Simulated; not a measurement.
Polymorphs of ScAg₃B₂

Level of theory: DFT PBE, scalar-relativistic, plane waves, PAW. Settings: cutoff 420 eV, Γ-centred meshes spaced at most about 0.3 Å⁻¹, and about 0.25 Å⁻¹ or finer for metals (2π included), Gaussian smearing. No spin polarisation.

Formation energies are uncorrected and refer to the elements' standard structures at the same level.

These are static total energies at zero pressure. Larger cells and other orderings weren't all tried, so the list isn't exhaustive.

Invented guesses were relaxed alike, and ends that match in structure were merged. ΔE counts from the first row. Coordination counts B atoms around Ag and Sc (those within 1.25 times the shortest such distance or 1.15 times the sum of covalent radii; the shortest distance is added where it is long for a bond; a slash parts the counts of unlike sites).

```
#                               reached from  type and space group  atoms  Å³/atom             coordination  ΔE (meV/atom)  gap on mesh (eV)
1  Tm2Ga3Cu type (P3m1), changed on relaxing       P-6m2 (No. 187)      6     15.5  Sc 6, Ag 3/6 from 3.4 Å              0              0.00
2                                random cell      I4/mmm (No. 139)      6     15.8             Sc 4, Ag 2/4            139              0.00
3                                random cell      P4/mmm (No. 123)      6     15.9             Sc 4, Ag 2/4            150              0.00
```

The lowest: Space group P-6m2 (No. 187), hexagonal, a = 4.025 Å, c = 6.621 Å. Around Sc lie 6 B at 2.47 Å, 6 Ag at 2.91 Å and 2 Ag at 3.31 Å; around Ag on a site of symmetry 3m lie 3 B at 2.50 Å, 3 Ag at 2.80 Å, 3 Sc at 2.91 Å and 1 Ag at 3.12 Å; Ag on a site of symmetry -6m2 is surrounded by 6 Ag at 2.80 Å, 2 Sc at 3.31 Å and 6 B at 3.40 Å; around B lie 1 B at 1.66 Å, 3 Sc at 2.47 Å, 3 Ag at 2.50 Å and 6 Ag at 3.40–3.47 Å. Its energy over the elements is +0.23 eV/atom. The separate elements lie lower, so it is unstable against them. An observed structure of this formula, if there is one, may be missing.

```yaml
crystal:
  lattice:
    - [4.02515, 0.00000, 0.00000]
    - [-2.01258, 3.48588, 0.00000]
    - [0.00000, 0.00000, 6.62090]
  atoms:
    - { symbol: Sc, position: [0.00000, 0.00000, 0.00000] }
    - { symbol: Ag, position: [0.66667, 0.33333, 0.26465] }
    - { symbol: Ag, position: [0.66667, 0.33333, 0.73535] }
    - { symbol: Ag, position: [0.00000, 0.00000, 0.50000] }
    - { symbol: B, position: [0.33333, 0.66667, 0.12551] }
    - { symbol: B, position: [0.33333, 0.66667, 0.87449] }
```

The second: Space group I4/mmm (No. 139), tetragonal, a = 4.646 Å, c = 8.801 Å. Sc has 4 B at 2.32 Å and 12 Ag at 3.20–3.29 Å; around Ag on a site of symmetry -4m2 lie 2 B at 2.20 Å, 4 Sc at 3.20 Å and 8 Ag at 3.20–3.29 Å; Ag on a site of symmetry 4/mmm is surrounded by 4 B at 2.32 Å, 8 Ag at 3.20 Å and 4 Sc at 3.29 Å; around B lie 4 Ag at 2.20–2.32 Å and 2 Sc at 2.32 Å. Counting B atoms around Ag and Sc, the first has Sc 6, Ag 3/6 from 3.4 Å and the second has Sc 4, Ag 2/4. The first holds B–B pairs (shortest 1.66 Å); in the second the shortest B–B distance is 3.29 Å. Cells relaxed within their symmetry can be saddle points.

Space group I4/mmm (No. 139). a = 4.646 Å, b = 4.646 Å, c = 8.801 Å, α = 90.00°, β = 90.00°, γ = 90.00°
```tsv
atom	site	symmetry	x	y	z
Sc	2a	4/mmm	0.0000	0.0000	0.0000
Ag	4d	-4m2	0.0000	0.5000	0.2500
Ag	2b	4/mmm	0.5000	0.5000	0.0000
B	4c	mmm.	0.0000	0.5000	0.0000
```

Some structure types and database cells were kept out of the candidates from the start, so a known form may be missing.
